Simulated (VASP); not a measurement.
LiBr: single point with HSE06

LiBr:

```xyz
2
Lattice="3.5196 0.0000 0.0000 0.0000 3.5196 0.0000 0.0000 0.0000 3.5196" Properties=species:S:1:pos:R:3 pbc="T T T"
Li    0.0000    0.0000    0.0000
Br    1.7598    1.7598    1.7598
```

The cell was built by a generator and needn't be a form met in nature.

| Item | Value |
| --- | --- |
| Program | VASP 6.6.1 |
| Task | single point |
| Functional | HSE06 |
| Potentials or basis | VASP PAW PBE potentials, release 64 (Li_sv, Br) |
| Cutoff | 520 eV |
| k mesh | 4 × 4 × 4 |
| Occupations | gaussian, width 0.01 eV |
| Spin | no spin polarisation |
| Dipole correction | no |
| Exchange at q = 0 | truncated |
| Grid for exact exchange (PRECFOCK) | Normal |
| Screening parameter | 0.2079 1/A |
| Further INCAR settings | ALGO = Normal; EDIFF = 1e-06; NBANDS = 12 |

* Band gap on the k mesh: 4.15 eV, indirect (least direct gap 4.95 eV)

Levels at points of the mesh, in eV from the valence-band top:
```csv
k point,band 1,band 2,band 3,band 4,band 5,band 6,band 7,band 8,band 9,band 10
"(0.00, 0.00, 0.00)",-49.18,-15.44,-0.93,-0.93,-0.93,4.15,8.51,8.51,12.69,12.69
"(0.50, 0.00, 0.00)",-49.18,-14.98,-4.27,-0.40,-0.40,5.78,9.45,9.88,9.88,10.42
"(0.50, 0.50, 0.00)",-49.18,-14.53,-3.58,-3.58,0.00,4.95,9.90,9.90,10.36,12.58
"(0.50, 0.50, 0.50)",-49.18,-14.13,-2.71,-2.71,-2.71,5.21,5.21,5.21,10.55,18.68
```

It took 91 s on 1 thread of Intel(R) Xeon(R) Platinum 8488C (Sapphire Rapids), on a shared host, peak memory 0.26 GiB.

Caveat: the k mesh is coarse (spacing up to 0.45 Å⁻¹), so the values aren't converged, least of all with exact exchange. A k mesh can miss the band edges.
